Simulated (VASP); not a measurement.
# SbH₃: screened Coulomb integrals of an active space by constrained RPA, by functional

SbH₃, molecule in box, 4 atoms in the cell. R2SCAN, constrained RPA for the effective Coulomb interaction; PAW potentials Sb_d_GW, H_GW (PBE set).

Room added around the molecule (Å): 9; Target states: HOMO to LUMO+1; Empty bands asked for: 398; Cutoff of the response function (eV): 80.

## Input

INCAR.step1:
```
  ENCUT = 420
  PREC = Accurate
  ISMEAR = -1
  SIGMA = 0.02
  LASPH = True
  EDIFF = 1E-7
  METAGGA = R2SCAN
  LMIXTAU = True
  ALGO = Normal
  NELM = 150
  LWAVE = True
  LCHARG = False
```

INCAR.step2, as INCAR.step1 but for:
```
- NELM = 150
+ NELM = 40
+ NELMIN = 12
+ NBANDS = 407
+ LOPTICS = True
```

INCAR.step3:
```
  ENCUT = 420
  PREC = Accurate
  ISMEAR = -1
  SIGMA = 0.02
  LASPH = True
  METAGGA = R2SCAN
  LMIXTAU = True
  ALGO = CRPA
  NBANDS = 408
  ENCUTGW = 80
  PRECFOCK = Fast
  LOCALIZED_BASIS = BLOCH
  LWAVE = False
  LCHARG = False
  NCRPA_BANDS = 9 10 11
  NTARGET_STATES = 9 10 11
```

KPOINTS:
```
k-points
0
Gamma
  1 1 1
```

POSCAR:
```
SbH3
1.0
   10.8800000000      0.0000000000      0.0000000000
    0.0000000000     11.2100000000      0.0000000000
    0.0000000000      0.0000000000     10.8500000000
Sb H
1 3
Direct
    0.5509099200      0.4617707400      0.4361935500
    0.5865349300      0.4958474500      0.5853548400
    0.4134650700      0.4015923200      0.4798248800
    0.4849816100      0.5984076800      0.4146451600
```

Commands (each step's output is kept before the next begins):
```
cat potpaw_PBE.64/Sb_d_GW/POTCAR potpaw_PBE.64/H_GW/POTCAR > POTCAR
cp INCAR.step1 INCAR
mpirun -np 8 vasp_std > vasp.out
cp INCAR.step2 INCAR
mpirun -np 8 vasp_std > vasp.out
cp INCAR.step3 INCAR
mpirun -np 8 vasp_std > vasp.out
```

## Result

- Screened Coulomb integral, mean over all pairs of target states (eV): 6.64
- Bare Coulomb integral, mean over all pairs (eV): 7.47
- Screened exchange between different states, mean (eV): 0.48
- Bare exchange between different states, mean (eV): 0.77

Target levels:

| Band | Energy (eV) | Occupation |
|---|---|---|
| 9 | -6.51 | 1.00 |
| 10 | -0.47 | 0.00 |
| 11 | -0.46 | 0.00 |

Screened density-density integrals (eV):

| Band | 9 | 10 | 11 |
|---|---|---|---|
| 9 | 7.84 | 6.67 | 6.69 |
| 10 | 6.67 | 6.55 | 6.03 |
| 11 | 6.69 | 6.03 | 6.60 |

Screened exchange integrals (eV):

| Band | 9 | 10 | 11 |
|---|---|---|---|
| 9 | 7.84 | 0.58 | 0.59 |
| 10 | 0.58 | 6.55 | 0.27 |
| 11 | 0.59 | 0.27 | 6.60 |

Bare density-density integrals (eV):

| Band | 9 | 10 | 11 |
|---|---|---|---|
| 9 | 9.35 | 7.51 | 7.54 |
| 10 | 7.51 | 7.28 | 6.56 |
| 11 | 7.54 | 6.56 | 7.33 |

VASP 6.6.1 took 312 s on 8 cores (Intel Xeon Platinum 8488C (Sapphire Rapids)), a shared host.
